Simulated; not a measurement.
The elements of this relaxed trial crystal are hidden behind letters.

```
lattice vectors (Å)
   3.0579    0.0000    0.0000
   0.0000    3.0579    0.0000
   0.0000    0.0000    6.9249
fractional positions
X 0.5000 0.5000 0.2997
X 0.5000 0.5000 0.7003
Z 0.0000 0.0000 0.0000
```

Computed with an electronic-structure code, DFT PBE, scalar-relativistic, plane waves, PAW. Settings of the last relaxation (3-atom cell): 420 eV, 16×16×8 k points, Gaussian smearing of 0.10 eV, no spin polarisation.

| Item | Value |
| --- | --- |
| Space group | P4/mmm (No. 123) |
| Conventional cell | a = 3.058 Å, c = 6.925 Å |
| Volume per atom | 21.58 Å³ |
| Density | 2.29 g/cm³ |
| Formation energy | +0.13 eV/atom |
| Gap on the 16×16×8 mesh of the 3-atom cell | 0 eV (a metal) |

Energies are uncorrected and count from the elements' standard states at the same level.

Task: X is a p-block element of period 3 and Z is a p-block element of period 3. Which elements are they?

Result: X = Al, Z = Cl, so the formula is Al2Cl. Density times volume gives a mean mass of 2.29 × 21.58/1.6605 = 29.8 u per atom, and this set has 29.8 u. Among the elements that the hints allow, noble gases aside, only these give it. Around Al lie 1 Al at 2.77 Å, 4 Cl at 3.00 Å and 4 Al at 3.06 Å; Cl has 8 Al at 3.00 Å and 4 Cl at 3.06 Å.

An odd number of electrons in the primitive cell allows no gap without spin; a larger cell or a magnetic state could open one. Symmetry constrained the relaxation, so the result can be a saddle point. Another cell of Al2Cl relaxed alike, in P-3m1, lies 266 meV/atom lower, so this cell isn't the stable form at this level.

Wall-clock times with 3 atoms in the input, where recorded: PBE single point, 1.3 s; PBE cell relaxation (3 runs), 7.6 to 46 s each. They ran on one thread of Intel Xeon at 2.7 GHz. Launch command: `dft run input.yaml --threads 1 --pin off --max-ram 2560MiB --backend cpu --events-out ev --progress --plain --runs-dir out`. Each time covers all that its run computed. The hosts were shared, and the program was a development build.
